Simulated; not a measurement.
# Sn started on a Hf site in monoclinic HfO2, 96 atoms, charge 0

Theory: DFT, PBEsol, PAW, plane waves.

Command:

```sh
dft run in.yaml --threads 8 --pin off --max-ram 118750MiB --runs-dir r --events-out ev --progress --plain --backend cuda --devices 0, --max-vram 170GiB
```

The input less its lattice and atoms:

```yaml
crystal:
  symmetry: { detect: false }
kpoints:
  mp_grid: { grid: [1, 1, 1], shift: [0.25, 0.25, 0.25] }
hamiltonian:
  xc: pbesol
scf:
  occupations: { method: fermi_dirac, width: 0.01 }
relax:
  f_tol: 0.03
  max_steps: 80
  escape_saddle: false
  adjacent_minimum: "off"
output:
  forces: true
  eigenvalues: true
  populations: true
```

Start:

```xyz
96
Lattice="10.1920 0.0000 -0.0281 0.0000 10.3531 0.0000 -1.7307 0.0000 10.3983" Properties=species:S:1:pos:R:3 pbc="T T T"
Hf    1.2448    0.2529    1.0854
Hf    0.3748    0.2091    6.3203
Hf    1.2252    5.3840    1.0725
Hf    0.3763    5.3986    6.2946
Hf    6.3559    0.2228    1.0507
Hf    5.4779    0.2759    6.2633
Hf    6.3452    5.4195    1.0631
Hf    3.4572    2.8222    1.4889
Hf    2.5610    2.7983    6.7148
Hf    3.4330    7.9898    1.5110
Hf    2.5762    8.0052    6.6851
Hf    8.5088    2.8020    1.4532
Hf    7.7029    2.7932    6.7287
Hf    8.5411    7.9794    1.4859
Hf    7.6780    7.9687    6.6758
Hf    3.0206    4.9915    4.1276
Hf    2.1069    4.9483    9.2798
Hf    3.0184   10.1406    4.0939
Hf    2.1156   10.1178    9.2580
Hf    8.0860    4.9394    4.0903
Hf    7.2238    4.9146    9.2924
Hf    8.1482   10.1607    4.1154
Hf    7.2612   10.1484    9.2898
Hf    0.8040    2.3867    3.6728
Hf   -0.0924    2.3617    8.8970
Hf    0.7632    7.5368    3.6839
Hf   -0.0480    7.5301    8.8541
Hf    5.9090    2.3396    3.6819
Hf    5.0794    2.3310    8.8810
Hf    5.8780    7.5311    3.6675
Hf    5.0413    7.5251    8.8551
Sn    5.4530    5.3610    6.2587
O     0.0798    1.7054    1.7458
O    -0.7944    1.7182    6.9941
O     0.0639    6.9352    1.7649
O    -0.7804    6.9182    6.9273
O     5.1529    1.7584    1.7576
O     4.3087    1.7315    6.9542
O     5.1715    6.9392    1.7457
O     4.3046    6.9531    6.9521
O     4.6116    4.3478    0.7993
O     3.7081    4.3252    6.0091
O     4.5872    9.5052    0.8537
O     3.7508    9.5325    6.0372
O     9.6817    4.3170    0.8030
O     8.8247    4.3229    5.9506
O     9.6846    9.5177    0.8287
O     8.8399    9.5077    6.0095
O     4.1442    3.4033    3.4396
O     3.2946    3.4107    8.5957
O     4.1568    8.6404    3.3920
O     3.3005    8.5981    8.6335
O     9.2469    3.4382    3.4082
O     8.4070    3.4508    8.6114
O     9.2773    8.5938    3.4186
O     8.3970    8.6014    8.5887
O    -0.3925    0.7831    4.3576
O    -1.2251    0.8265    9.5710
O    -0.3666    6.0599    4.3738
O    -1.2107    6.0029    9.6027
O     4.7284    0.8495    4.3542
O     3.8539    0.8509    9.5702
O     4.7263    6.0134    4.3766
O     3.8265    6.0044    9.5298
O     1.8500    3.9372    2.5030
O     1.0083    3.9075    7.6661
O     1.8760    9.1141    2.4654
O     1.0064    9.0962    7.6992
O     6.9609    3.9264    2.4666
O     6.0988    3.9235    7.7048
O     6.9623    9.1190    2.4851
O     6.1084    9.0964    7.6654
O     2.8077    1.3499    0.0678
O     1.9622    1.2970    5.3016
O     2.7994    6.5096    0.0968
O     1.9521    6.5026    5.2789
O     7.8646    1.3406    0.0630
O     7.0492    1.3058    5.2730
O     7.8809    6.4990    0.0812
O     7.0334    6.5147    5.2955
O     2.3519    1.2224    2.6769
O     1.5269    1.2227    7.8735
O     2.4029    6.4533    2.6662
O     1.5070    6.4267    7.8829
O     7.4644    1.2449    2.6886
O     6.5915    1.2699    7.8558
O     7.4580    6.4383    2.6943
O     6.5926    6.4578    7.8771
O     1.4426    3.8144    5.1145
O     0.5710    3.8682   10.2877
O     1.4391    9.0365    5.0982
O     0.5538    9.0224   10.2966
O     6.5202    3.8749    5.0668
O     5.6424    3.8581   10.2630
O     6.5402    9.0244    5.0752
O     5.6305    9.0601   10.2766
```

Steps:

| step | energy less the first (eV) | largest force component (eV/Å) |
| --- | --- | --- |
| start | 0.000 | 1.928 |
| 1 | -0.828 | 0.696 |
| 2 | -1.093 | 0.106 |
| 3 | -1.103 | 0.034 |
| 4 | -1.103 | 0.011 |

End:

```
Hf Sn O
1.0
    10.19203    0.00000   -0.02812
     0.00000   10.35305    0.00000
    -1.73065    0.00000   10.39827
Hf Sn O
31 1 64
Direct
  0.13898 0.02148 0.10372
  0.13877 0.02061 0.60410
  0.13881 0.52172 0.10360
  0.13900 0.52156 0.60403
  0.63931 0.02139 0.10397
  0.63904 0.02177 0.60424
  0.63878 0.52143 0.10462
  0.36158 0.27126 0.14538
  0.36111 0.27065 0.64612
  0.36182 0.77170 0.14537
  0.36329 0.77026 0.64529
  0.86176 0.27155 0.14561
  0.86255 0.27154 0.64588
  0.86189 0.77185 0.14628
  0.86113 0.77079 0.64684
  0.35894 0.47808 0.39389
  0.36200 0.47872 0.89568
  0.36163 0.97849 0.39579
  0.36236 0.97793 0.89522
  0.86215 0.47839 0.39584
  0.86221 0.47986 0.89620
  0.86149 0.97845 0.39625
  0.86182 0.97894 0.89584
  0.13847 0.22779 0.35392
  0.13877 0.22861 0.85408
  0.13872 0.72886 0.35385
  0.13929 0.72884 0.85352
  0.63805 0.22818 0.35355
  0.63852 0.22893 0.85408
  0.63833 0.72862 0.35435
  0.64015 0.72780 0.85495
  0.63560 0.51783 0.60074
  0.03578 0.16844 0.17024
  0.03622 0.16849 0.67037
  0.03578 0.66876 0.17039
  0.03609 0.66858 0.67033
  0.53563 0.16827 0.17012
  0.53583 0.16871 0.67038
  0.53585 0.66862 0.17072
  0.53836 0.66824 0.67144
  0.46467 0.41845 0.07942
  0.46069 0.41835 0.57844
  0.46517 0.91828 0.07871
  0.46499 0.91865 0.57920
  0.96488 0.41902 0.08008
  0.96519 0.41817 0.57893
  0.96482 0.91880 0.07946
  0.96453 0.91844 0.57978
  0.46411 0.33119 0.32897
  0.46459 0.33148 0.82917
  0.46458 0.83177 0.32889
  0.46554 0.83094 0.82839
  0.96451 0.33081 0.32964
  0.96363 0.33098 0.82972
  0.96486 0.83161 0.32964
  0.96553 0.83203 0.82959
  0.03586 0.08075 0.42038
  0.03595 0.08153 0.92035
  0.03562 0.58151 0.42020
  0.03687 0.58139 0.92044
  0.53602 0.08102 0.42031
  0.53619 0.08158 0.92012
  0.53373 0.58124 0.41888
  0.53623 0.58134 0.92133
  0.22307 0.37870 0.23921
  0.22340 0.37891 0.73985
  0.22385 0.87899 0.23954
  0.22485 0.87842 0.73938
  0.72401 0.37898 0.24002
  0.72417 0.38244 0.73903
  0.72379 0.87920 0.24023
  0.72448 0.88053 0.74041
  0.27686 0.12904 0.00957
  0.27646 0.12864 0.50985
  0.27718 0.62940 0.00959
  0.27616 0.62894 0.50919
  0.77671 0.12920 0.00994
  0.77682 0.12902 0.50987
  0.77695 0.62898 0.01172
  0.77541 0.62683 0.51191
  0.27663 0.12076 0.25980
  0.27653 0.12043 0.76011
  0.27637 0.62103 0.25922
  0.27704 0.62070 0.75960
  0.77655 0.12088 0.25993
  0.77663 0.12248 0.76017
  0.77689 0.62137 0.26148
  0.77985 0.62354 0.76379
  0.22353 0.37045 0.48944
  0.22391 0.37103 0.98970
  0.22430 0.87057 0.48980
  0.22422 0.87114 0.98953
  0.72318 0.37004 0.49041
  0.72412 0.37092 0.98969
  0.72424 0.86986 0.49027
  0.72443 0.87109 0.99035
```

The calculation finished and met its thresholds.

Time: 6.3 s of wall time on one NVIDIA GB200 with 8 processor threads, on a host shared with other runs; peak host memory 2.1 GiB.

(1) How much energy did the relaxation gain, and which atom moved most?

The one k point has no symmetry partners, which can distort the end along one axis.

Answers

(1) 1.10 eV in 4 steps, from a start with small random displacements; atom 16 (Hf) moved 0.07 Å, the median atom 0.03 Å (drift of the whole cell removed).
